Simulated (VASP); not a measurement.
Crystal: SmBr2.

```
Sm Br
1.0
     0.00000    3.75093    3.75093
     3.75093    0.00000    3.75093
     7.50186    7.50186    0.00000
Sm Br
2 4
Direct
  0.00000 0.00000 0.00000
  0.00000 0.00000 0.50000
  0.25000 0.25000 0.12500
  0.25000 0.25000 0.62500
  0.75000 0.75000 0.37500
  0.75000 0.75000 0.87500
```

The cell comes from a database or a generator and needn't be the stable form of this composition.

Base run:

```yaml
Program: VASP 6.6.1
Functional: r2SCAN
Potentials_or_basis: VASP PAW PBE potentials, release 64 (Sm, Br)
Cutoff: 520 eV
k_mesh: 5 × 5 × 5
Occupations: fermi-dirac, width 0.05 eV
Spin: collinear spin, ferromagnetic start
Starting_moments: "[6.5, 6.5, 0.0, 0.0, 0.0, 0.0] μB"
Hubbard_terms: Sm f U = 5 eV
```

Its results: band gap on the k mesh 2.47 eV; pressure -1.3 GPa; net moment 12.00 μB per cell; site moments Sm +5.67; Br -0.03 μB.

**Question.** The run is repeated on the same cell with these changes: spin from collinear spin, ferromagnetic start to collinear spin, antiferromagnetic start; moments at the start from [6.5, 6.5, 0.0, 0.0, 0.0, 0.0] to [6.5, -6.5, 0.0, 0.0, 0.0, 0.0]. What comes out?

**Answer.** Band gap on the k mesh 2.66 eV; pressure -1.3 GPa; net moment 0.00 μB per cell; site moments Sm +5.67, -5.67; Br -0.01, +0.01 μB.

Caveats: the magnetic or orbital state may not be the lowest; the PAW data sets were made with another functional, which shifts forces and pressure a little; spin-orbit coupling is left out, which moves the levels of the heavy elements; an odd mesh through Γ misses points on the zone boundary, where band edges often lie.

Cost: of two timed runs behind this (r2SCAN+U single point; inputs of 6 atoms), the shorter took 35 min of wall time and the longer 42 min, on one MPI rank of Intel Xeon 6975P-C (Granite Rapids). Launch command: `mpirun -np 1 vasp_std > vasp.out`. The hosts were shared with other jobs.
